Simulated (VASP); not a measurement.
# NaF: convergence, G0W0 in imaginary time on PBE

NaF, Fm-3m (no. 225), 2 atoms in the cell. PBE, GW; PAW potentials Na_sv_GW, F_GW (PBE set). VASP 6.6.1.

Wanted: quasiparticle gap at the zone centre within 0.1 eV; correction of the gap between the band edges on the mesh within 0.1 eV.

GW scheme: G0W0 low-scaling; Iterations: 1; Orbital cutoff (eV): 600.

Correction of the gap between the band edges on the mesh: the quasiparticle gap less the starting one, each between the band edges on the mesh, wherever they lie.

POSCAR:
```
NaF
1.0
    0.0000000000      2.3200000000      2.3200000000
    2.3200000000      0.0000000000      2.3200000000
    2.3200000000      2.3200000000      0.0000000000
Na F
1 1
Direct
    0.0000000000      0.0000000000      0.0000000000
    0.5000000000      0.5000000000      0.5000000000
```

The series start from Grid for exchange (PRECFOCK): Normal; Frequency points: 12; Response cutoff (eV): 130; Band count (at most all that the basis holds): filled + 1.5 x plane waves under ENCUTGW; k mesh: 2 2 2; Groups of time points: set by MAXMEM. Each series keeps the choices made before it, and each single choice may use up half of a tolerance. Times cover all steps of a run.

## Grid for exchange (PRECFOCK)

| Grid for exchange (PRECFOCK) | Quasiparticle gap at the zone centre (eV) | Correction of the gap between the band edges on the mesh (eV) |
|---|---|---|
| Normal | 10.05 | 3.85 |
| Fast | 10.05 | 3.85 |
| Low | 10.05 | 3.85 |

Chosen: Fast; it ran faster than the first row here, though the host's load varied.

## Frequency points

| Frequency points | Quasiparticle gap at the zone centre (eV) | Correction of the gap between the band edges on the mesh (eV) |
|---|---|---|
| 4 | 10.47 | 4.27 |
| 6 | 10.64 | 4.44 |
| 8 | 10.04 | 3.84 |
| 12 | 10.05 | 3.85 |
| 16 | 10.08 | 3.88 |
| 20 (reference) | 10.08 | 3.88 |

Chosen: 8, the loosest value from which every tighter one stays within half of the tolerance.

## Response cutoff (eV)

| Response cutoff (eV) | Quasiparticle gap at the zone centre (eV) | Correction of the gap between the band edges on the mesh (eV) | Time (s) |
|---|---|---|---|
| 100 | 9.99 | 3.79 | 49 |
| 130 | 10.04 | 3.84 | 56 |
| 160 | 10.11 | 3.91 | 49 |
| 200 | 10.19 | 3.99 | 51 |
| 250 (reference) | 10.26 | 4.06 | 51 |

Chosen: 250; the next looser run is off by more than half of the tolerance, so convergence isn't shown beyond this value.

## Band count (at most all that the basis holds)

| Band count (at most all that the basis holds) | Quasiparticle gap at the zone centre (eV) | Correction of the gap between the band edges on the mesh (eV) | Time (s) |
|---|---|---|---|
| filled + 0.15 x plane waves under ENCUTGW | 10.16 | 3.96 | 45 |
| filled + 0.3 x plane waves under ENCUTGW | 10.29 | 4.09 | 46 |
| filled + 0.6 x plane waves under ENCUTGW | 10.17 | 3.97 | 48 |
| filled + 1.0 x plane waves under ENCUTGW | 10.24 | 4.04 | 51 |
| filled + 1.5 x plane waves under ENCUTGW | 10.26 | 4.06 | 51 |
| filled + 2.0 x plane waves under ENCUTGW (reference) | 10.26 | 4.06 | 55 |

Chosen: filled + 1.0 x plane waves under ENCUTGW.

## k mesh

| k mesh | Quasiparticle gap at the zone centre (eV) | Correction of the gap between the band edges on the mesh (eV) |
|---|---|---|
| 2 2 2 | 10.24 | 4.04 |
| 3 3 3 | 10.57 | 4.28 |
| 4 4 4 (reference) | 10.57 | 4.27 |

Chosen: 3 3 3.

## Groups of time points

| Groups of time points | Quasiparticle gap at the zone centre (eV) | Correction of the gap between the band edges on the mesh (eV) |
|---|---|---|
| set by MAXMEM | 10.57 | 4.28 |
| 2 | 10.57 | 4.28 |
| 4 | 10.57 | 4.28 |

Chosen: set by MAXMEM.

Also changed on the way: bands in all (NBANDS): 232.

A joint check of all choices isn't shown.

## The input

INCAR.step1:
```
SYSTEM = NaF
PREC = Accurate
ENCUT = 600
ISMEAR = 0
SIGMA = 0.05
LASPH = .TRUE.
LREAL = .FALSE.
GGA = PE
ALGO = Normal
EDIFF = 1E-8
NELM = 150
LWAVE = .TRUE.
LCHARG = .FALSE.
```

INCAR.step2, as INCAR.step1 but for:
```
- ALGO = Normal
- NELM = 150
+ ALGO = Exact
+ NELM = 1
+ ISTART = 1
+ NBANDS = 232
+ LOPTICS = .TRUE.
```

INCAR.step3:
```
SYSTEM = NaF
PREC = Accurate
ENCUT = 600
ISMEAR = 0
SIGMA = 0.05
LASPH = .TRUE.
LREAL = .FALSE.
GGA = PE
ALGO = G0W0R
NBANDS = 232
NBANDSGW = 12
ENCUTGW = 250
NOMEGA = 8
PRECFOCK = Fast
ISTART = 1
LWAVE = .FALSE.
LCHARG = .FALSE.
MAXMEM = 1800
LFOCKSTD = .TRUE.
```

KPOINTS:
```
Automatic mesh
0
Gamma
  3 3 3
  0 0 0
```

Commands (each step's output is kept before the next begins):
```
cat potpaw_PBE.64/Na_sv_GW/POTCAR potpaw_PBE.64/F_GW/POTCAR > POTCAR
cp INCAR.step1 INCAR
mpirun -np 4 vasp_std > vasp.out
cp INCAR.step2 INCAR
mpirun -np 4 vasp_std > vasp.out
cp INCAR.step3 INCAR
mpirun -np 4 vasp_std > vasp.out
```

Limits: odd meshes miss points of the zone boundary, so the band edges on them can be other ones than on even meshes.

The chosen input took VASP 6.6.1 199 s on 4 cores (AMD EPYC 7R43 (Zen 3)), a shared host.
